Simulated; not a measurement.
Level of theory: DFT PBE, scalar-relativistic, plane waves, PAW. All cells share a 420 eV cutoff and Γ-centred k meshes spaced at most about 0.3 Å⁻¹ (about 0.25 or finer for metals, 2π included). No spin polarisation.

These are static total energies at zero pressure.

**Question.** Order these relaxed structures of HfTi2Ge3 by energy, lowest first, with the energy over the lowest of them.
A.

```cif
data_structure
_symmetry_space_group_name_H-M 'Cmcm'
_symmetry_Int_Tables_number 63
_cell_length_a 3.6964
_cell_length_b 9.8165
_cell_length_c 11.2719
_cell_angle_alpha 90.000
_cell_angle_beta 90.000
_cell_angle_gamma 90.000
_cell_volume 409.01
loop_
_atom_site_label
_atom_site_type_symbol
_atom_site_symmetry_multiplicity
_atom_site_Wyckoff_symbol
_atom_site_fract_x
_atom_site_fract_y
_atom_site_fract_z
_atom_site_occupancy
Hf1 Hf 4 c 0.50000 0.35440 0.75000 1
Ti1 Ti 8 f 0.50000 0.36305 0.41426 1
Ge1 Ge 8 f 0.00000 0.40197 0.92328 1
Ge2 Ge 4 c 0.50000 0.08354 0.75000 1
```

B.

```cif
data_structure
_symmetry_space_group_name_H-M 'P-4m2'
_symmetry_Int_Tables_number 115
_cell_length_a 3.7389
_cell_length_b 3.7389
_cell_length_c 7.5310
_cell_angle_alpha 90.000
_cell_angle_beta 90.000
_cell_angle_gamma 90.000
_cell_volume 105.28
loop_
_atom_site_label
_atom_site_type_symbol
_atom_site_symmetry_multiplicity
_atom_site_Wyckoff_symbol
_atom_site_fract_x
_atom_site_fract_y
_atom_site_fract_z
_atom_site_occupancy
Hf1 Hf 1 b 0.50000 0.50000 0.00000 1
Ti1 Ti 2 g 0.50000 0.00000 0.63637 1
Ge1 Ge 2 g 0.50000 0.00000 0.29177 1
Ge2 Ge 1 a 0.00000 0.00000 0.00000 1
```

**Answer.** A (0 meV/atom), B (79 meV/atom). Forms: A Cmcm; B P-4m2. Counting Ge atoms around Hf and Ti (those within 1.25 times the shortest such distance or 1.15 times the sum of covalent radii; a plus sign parts nearer from farther groups): A has Hf 7, Ti 5+2; B has Hf 4+4, Ti 5. A holds Ge–Ge chains (shortest 2.59 Å); in B the shortest Ge–Ge distance is 2.88 Å, near bonding range too. Both come from invented guesses. The lowest form computed isn't among them: it has space group Cmcm (No. 63), 17.0 Å³/atom and lies 5 meV/atom below the best shown.

These runs have no spin–orbit coupling, which can matter for Hf. Cells relaxed within their symmetry can be saddle points. Some candidate types were left out of the draw beforehand, so a known form may be missing.
